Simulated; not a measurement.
The cell is In4AsN3, ordered on the zincblende lattice (R3m) with 8 atoms a cell; cell and atoms were relaxed with r2SCAN. Space group R3m (No. 160), trigonal; conventional cell a = 3.678 Å, c = 37.429 Å, 18.27 Å³ an atom. N is surrounded by 4 In at 2.14–2.23 Å; N is surrounded by 4 In at 2.17–2.22 Å; N is surrounded by 4 In at 2.19–2.21 Å; As is surrounded by 4 In at 2.54–2.67 Å; In is surrounded by 4 N at 2.17–2.23 Å; In is surrounded by 4 N at 2.19–2.22 Å; In is surrounded by 3 N at 2.21 Å and 1 As at 2.67 Å; In is surrounded by 1 N at 2.14 Å and 3 As at 2.54 Å.

The questions ask for values computed with a PAW code on this geometry. All values are calculated for a non-magnetic cell, which may be hypothetical.

(1) Is there a gap with r2SCAN, and of what kind?

(2) Estimate the gap with PBE on 8×8×8.

(3) Estimate the gap with PBE+SOC on 8×8×8.

(4) How does the gap change from r2SCAN to HSE06 (4×4×4)?

Answers

(1) r2SCAN gives no gap: the lowest nominally empty band dips 0.41 eV below the top of the last filled one (its bottom at Γ–S₀ (0.30 of the way from Γ), the top at Γ), so the cell is a metal or semimetal at this level.

(2) With PBE the bands overlap by 0.32 eV (counted from 1, band 41 peaks at Γ–S₀ (0.10 of the way from Γ) and band 42 bottoms out at Γ–S₀ (0.30 of the way from Γ)): no gap.

(3) With PBE+SOC the bands overlap by 0.34 eV (counted from 1, band 82 peaks at Γ–S₀ (0.10 of the way from Γ) and band 83 bottoms out at Γ–S₀ (0.30 of the way from Γ)): no gap. Spin-orbit coupling itself accounts for -0.02 eV.

(4) With HSE06 the bands overlap by 0.47 eV (counted from 1, band 41 peaks at Γ and band 42 bottoms out at Γ–S₀ (0.30 of the way from Γ)): no gap. (A hybrid can keep a metallic filling that it started from; no other start was tried.)

Only the levels marked +SOC include spin-orbit coupling.

Where an edge lies off the special points, it is a point of the mesh or the k point where a search put PBE's edge or least direct gap, reused for the other functionals, whose own edges may lie a little apart; PBE's own value is read along its path and can be a few hundredths of an eV high.

Time and hardware: 6 timed runs behind this (inputs of 8 atoms) needed 19 s to 2.7 min of wall time each (median 88 s), on 2 threads of AMD EPYC 7R13 (Zen 3), plus one NVIDIA H100 GPU for 2 of the runs. For example: PBE band structure, 27 s on 2 threads; r2SCAN single point, 34 s on 2 threads; r2SCAN relaxation, 2.4 min on 2 threads; PBE relaxation, 2.4 min on 2 threads; HSE06 single point, 2.7 min on one NVIDIA H100 GPU, with 2 threads. Each time covers all that its run computed. The hosts were shared, so the times are rough. The program was a development build.
